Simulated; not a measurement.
A 5-atom cell of SrHfO3 built on the cubic perovskite structure (relaxed group Pm-3m), relaxed with r2SCAN. It is cubic, Pm-3m (No. 221); conventional cell a = 4.118 Å, 13.97 Å³ an atom. Around Sr lie 12 O at 2.91 Å; around Hf lie 6 O at 2.06 Å; around O lie 2 Hf at 2.06 Å and 4 Sr at 2.91 Å.

```cif
data_structure
_symmetry_space_group_name_H-M 'Pm-3m'
_symmetry_Int_Tables_number 221
_cell_length_a 4.1181
_cell_length_b 4.1181
_cell_length_c 4.1181
_cell_angle_alpha 90.000
_cell_angle_beta 90.000
_cell_angle_gamma 90.000
_cell_volume 69.84
loop_
_atom_site_label
_atom_site_type_symbol
_atom_site_symmetry_multiplicity
_atom_site_Wyckoff_symbol
_atom_site_fract_x
_atom_site_fract_y
_atom_site_fract_z
_atom_site_occupancy
Sr1 Sr 1 a 0.00000 0.00000 0.00000 1
Hf1 Hf 1 b 0.50000 0.50000 0.50000 1
O1 O 3 c 0.50000 0.00000 0.50000 1
```

3 runs of a plane-wave code on this cell differ in the functional (and in the settings that go with it). Levels are in eV from each run's valence top; v1 is the last filled band, c1 the first empty one.

Run A, mean stress +3.9 GPa (compression positive):
```tsv
point	v4	v3	v2	v1	c1	c2
Γ	-0.96	-0.19	-0.19	-0.19	3.82	3.82
X	-1.99	-1.60	-0.40	-0.40	4.39	6.51
M	-1.38	-1.38	-0.86	-0.07	6.55	6.55
```

Run B, mean stress +0.2 GPa (compression positive):
```tsv
point	v4	v3	v2	v1	c1	c2
Γ	-1.05	-0.29	-0.29	-0.29	6.11	6.11
X	-2.19	-1.71	-0.51	-0.51	6.73	8.94
M	-1.52	-1.52	-1.06	-0.07	9.08	9.08
```

Run C, mean stress +0.2 GPa (compression positive):
```tsv
point	v4	v3	v2	v1	c1	c2
Γ	-1.05	-0.29	-0.29	-0.29	5.36	5.36
X	-2.17	-1.70	-0.52	-0.52	5.97	8.18
M	-1.51	-1.51	-1.06	-0.07	8.30	8.30
```

Question: Match the runs to PBE, HSE06, PBE0.

Answer: A is PBE, B is PBE0, C is HSE06. In order of the gap: PBE 3.82, HSE06 5.36, PBE0 6.11 eV.

Simulation only: spin-unpolarised, and no claim that this is the phase found in nature.

Spin-orbit coupling is left out, which matters wherever the heavy atoms make up the band edges.

The stress of a hybrid is loosely converged in these runs.

The meshes of the hybrids are coarse, so their gaps aren't converged to the digits shown.

Wall time of the runs with 5 atoms in the input: PBE band structure, 2.3 s on 2 threads; PBE relaxation, 7.5 s on 2 threads; r2SCAN relaxation, 9.7 s on 2 threads; HSE06 single point, 39 s on one NVIDIA H100 GPU, with 2 threads; PBE0 single point, 48 s on one NVIDIA H100 GPU, with 2 threads. They ran on 2 threads of AMD EPYC 7R13 (Zen 3), plus one NVIDIA H100 GPU for 2 of the runs. Each time covers all that its run computed. The hosts were shared with other jobs. The program was a development build.
